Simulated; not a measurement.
The calculation used DFT PBE, scalar-relativistic, plane waves, PAW. Settings: cutoff 420 eV, Γ-centred meshes spaced at most about 0.3 Å⁻¹, and about 0.25 Å⁻¹ or finer for metals (2π included), Gaussian smearing. No spin polarisation.

Each guess is relaxed in cell and atoms at zero pressure, on a coarse mesh first where it starts far from rest and then on a converged one. The steps can't lower the symmetry of the start, but it can rise. Energies are static (0 K, no zero-point motion).

Two unrelaxed guesses for Y5Tl2ZnSn:

A.

Space group P4/mmm (No. 123). a = 5.139 Å, b = 5.139 Å, c = 9.253 Å, α = 90.00°, β = 90.00°, γ = 90.00°
```csv
atom,site,symmetry,x,y,z
Y,4i,2mm.,0.5000,0.0000,0.2622
Y,1b,4/mmm,0.0000,0.0000,0.5000
Zn,1a,4/mmm,0.0000,0.0000,0.0000
Tl,2g,4mm,0.0000,0.0000,0.2198
Sn,1d,4/mmm,0.5000,0.5000,0.5000
```

B.

Space group P4/mmm (No. 123). a = 4.643 Å, b = 4.643 Å, c = 9.098 Å, α = 90.00°, β = 90.00°, γ = 90.00°
| atom | site | symmetry | x | y | z |
| --- | --- | --- | --- | --- | --- |
| Y | 1a | 4/mmm | 0.0000 | 0.0000 | 0.0000 |
| Y | 4i | 2mm. | 0.0000 | 0.5000 | 0.6924 |
| Zn | 1d | 4/mmm | 0.5000 | 0.5000 | 0.5000 |
| Tl | 2g | 4mm | 0.0000 | 0.0000 | 0.7395 |
| Sn | 1c | 4/mmm | 0.5000 | 0.5000 | 0.0000 |

Task: Do they relax into the same structure? If not, which is lower?

Result: No. B ends lower, by 106 meV/atom. A: P4/mmm at 27.2 Å³/atom → P4/mmm at 41.1 Å³/atom; B: P4/mmm at 21.8 Å³/atom → P4/mmm at 31.6 Å³/atom. Counting all near atoms (those within 1.25 times the shortest distance at each site; a plus sign parts nearer from farther groups; a slash parts the counts of unlike sites), the end of A has Y 7/10, Tl 1+5, Zn 2, Sn 8+4 and the end of B has Y 2+4+3/2+8, Tl 1+5, Zn 8+10, Sn 8+4. End of A. Conventional cell: a = 5.711 Å, c = 11.348 Å. Y on a site of symmetry 2mm has 2 Tl at 3.13 Å, 2 Sn at 3.38 Å, 2 Y at 3.38 Å, 1 Y at 3.61 Å and 4 Y at 4.04 Å; Zn is surrounded by 2 Tl at 2.60 Å; around Tl lie 1 Zn at 2.60 Å and 5 Y at 3.08–3.13 Å; Sn is surrounded by 8 Y at 3.38 Å and 4 Y at 4.04 Å; 1 more site not described. End of B. Conventional cell: a = 5.669 Å, c = 8.851 Å. Around Y on a site of symmetry 4/mmm lie 2 Tl at 3.04 Å, 8 Y at 3.41 Å and 4 Sn at 4.01 Å; around Zn lie 8 Y at 3.80 Å and 8 Tl at 4.24 Å; Tl has 1 Tl at 2.76 Å, 5 Y at 3.04–3.06 Å and 4 Zn at 4.24 Å; Sn has 8 Y at 3.41 Å and 4 Y at 4.01 Å; 1 more site not described.

Ends held by symmetry can be saddle points. These runs have no spin–orbit coupling, which can matter for Tl.
